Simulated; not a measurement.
All numbers below come from DFT PBE, scalar-relativistic, plane waves, PAW. Several structures of ZnCd₄S were relaxed, and the powder pattern of one of them was computed from 10° to 70° in 2θ (λ = 1.5406 Å; lines under 1 % are left out).

Cu Kα1 powder pattern (kinematic, no thermal factors).
```tsv
2θ (°)	relative intensity
17.47	77
18.58	11
25.61	11
30.50	7
35.36	36
35.95	93
37.67	39
40.23	100
41.80	17
47.37	13
49.22	4
51.31	2
52.62	22
54.20	1
57.80	22
62.05	11
63.47	23
66.39	4
66.76	2
66.88	14
67.88	1
69.61	1
69.73	18
```

Question: Which structure gives it?
A. Space group F-43m (No. 216), cubic, a = 8.199 Å. Zn has 12 Cd at 3.40 Å and 4 S at 3.55 Å; Cd has 6 Cd at 2.90 Å, 3 Zn at 3.40 Å and 3 S at 3.40 Å; S has 12 Cd at 3.40 Å and 4 Zn at 3.55 Å.
B. Space group P4/mmm (No. 123), tetragonal, a = 4.451 Å, c = 7.173 Å. Zn is surrounded by 8 Cd at 2.78 Å; Cd has 2 Zn at 2.78 Å, 2 S at 2.94 Å and 5 Cd at 3.15–3.33 Å; S has 8 Cd at 2.94 Å.
C. Space group P-6m2 (No. 187), hexagonal, a = 5.858 Å, c = 4.772 Å. Zn is surrounded by 6 Cd at 2.91 Å, 3 Cd at 3.38 Å and 3 S at 3.38 Å; around Cd on a site of symmetry -6m2 lie 6 Cd at 2.94 Å, 3 S at 3.38 Å and 3 Zn at 3.38 Å; around S lie 3 Cd at 3.38 Å, 3 Zn at 3.38 Å and 12 Cd at 3.78 Å; 1 more site not described.

Answer: C. Its strongest line, at 2θ = 40.23°, has d = λ/(2 sin θ) = 2.240 Å and is the (2 0 1) reflection of the conventional P-6m2 cell with a = 5.858 Å, c = 4.772 Å. The others have their strongest lines at 36.3° (A); 38.0° (B).

The cells needn't be stable.
